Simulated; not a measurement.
## Structures of CdBr$_{3}$: which is lowest?

Plane-wave DFT with scalar-relativistic PAW potentials, cutoff 420 eV, Γ-centred meshes chosen by cell and gap, Gaussian smearing with energies taken to zero width. Every cell was relaxed (cell and atoms) in a run of its own, within the symmetry of its start. Functional: PBE.

Relaxed structures (starts from databases or built by putting these elements on another compound's sites):
A. R-3c, 8 atoms in the computed cell, a = 7.074 Å, c = 16.849 Å; sites (symmetry × multiplicity) Cd -3. × 6, Br .2 × 18; start: built
B. Pm-3m, 4 atoms in the computed cell, a = 4.764 Å; sites (symmetry × multiplicity) Cd m-3m × 1, Br 4/mm.m × 3; start: built
C. Pm-3n, 8 atoms in the computed cell, a = 5.928 Å; sites (symmetry × multiplicity) Cd m-3. × 2, Br -4m.2 × 6; start: built

Question: Rank them by energy. Could pressure change the order?

Answer:
| structure | group | E − E(lowest) (meV/atom) | V (Å³/atom) | gap on mesh (eV) |
| --- | --- | --- | --- | --- |
| A | R-3c | 0.0 | 30.43 | 0.00 |
| C | Pm-3n | 322 | 26.04 | 0.00 |
| B | Pm-3m | 549 | 27.04 | 0.00 |

A is lowest, 322 meV/atom under C. C is denser by 4.38 Å³/atom, so pressure favours it: ΔE/ΔV, with ΔE in eV and 1 eV/Å³ = 160.2 GPa, gives about 12 GPa for equal enthalpy if both cells were rigid, a rough figure since the two compress differently. Other structures may lie lower than all of these, and vibrations aren't counted.

Spin polarisation was left out, and a magnetic state may lie lower.

Cost: 3 timed runs behind this (PBE cell relaxation; inputs of 4 to 8 atoms) needed 13 to 33 s of wall time each, on one thread of Intel Xeon 6975P-C (Granite Rapids). Launch command: `dft run input.yaml --threads 1 --pin off --max-ram 2560MiB --backend cpu --events-out ev --progress --plain --runs-dir out`. The hosts were shared with other jobs. The program was a development build.
